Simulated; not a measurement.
GaF:

```xyz
2
Lattice="0.0000 2.5770 2.5770 2.5770 0.0000 2.5770 2.5770 2.5770 0.0000" Properties=species:S:1:pos:R:3 pbc="T T T"
Ga    1.2885    1.2885    1.2885
F     0.0000    0.0000    0.0000
```

The cell was built by a generator and needn't be a form met in nature.

Base run:

| Item | Value |
| --- | --- |
| Program | unnamed code |
| Functional | BLYP |
| Potentials or basis | built-in PAW |
| Cutoff | 420 eV (not typed: the program's choice for these potentials) |
| k mesh | 9 × 9 × 9 |
| Occupations | fermi-dirac, width 0.05 eV |
| Spin | no spin polarisation |

Its results: band gap on the k mesh 1.29 eV, direct; pressure 17.6 GPa.

Task: The run is repeated on the same cell with these changes: functional from BLYP to r2SCAN; cutoff from 420 eV (not typed: the program's choice for these potentials) to 500 eV (not typed: the program's choice for these potentials). What comes out?

Result: Band gap on the k mesh 1.15 eV, direct; pressure 12.3 GPa.

Caveats: the k mesh misses the band edges, so the gap on the mesh is wider than the one along the path; the PAW data sets come from PBE, with cores solved anew for the run's functional, which leaves a small shift of forces and pressure; so large a pressure means that the cell lies far from this level's equilibrium, or that cutoff or potentials fall short (some runs).

Wall-clock times with 2 atoms in the input: BLYP band structure, 2.2 s; r2SCAN band structure, 5.7 s. They ran on 2 threads of Arm Neoverse V2. Launch command: `dft run input.yaml --threads 2 --pin off --max-ram 5632MiB --backend cpu --events-out ev --progress --plain --runs-dir out`. Each time covers all that its run computed. The hosts were shared, and the program was a development build.
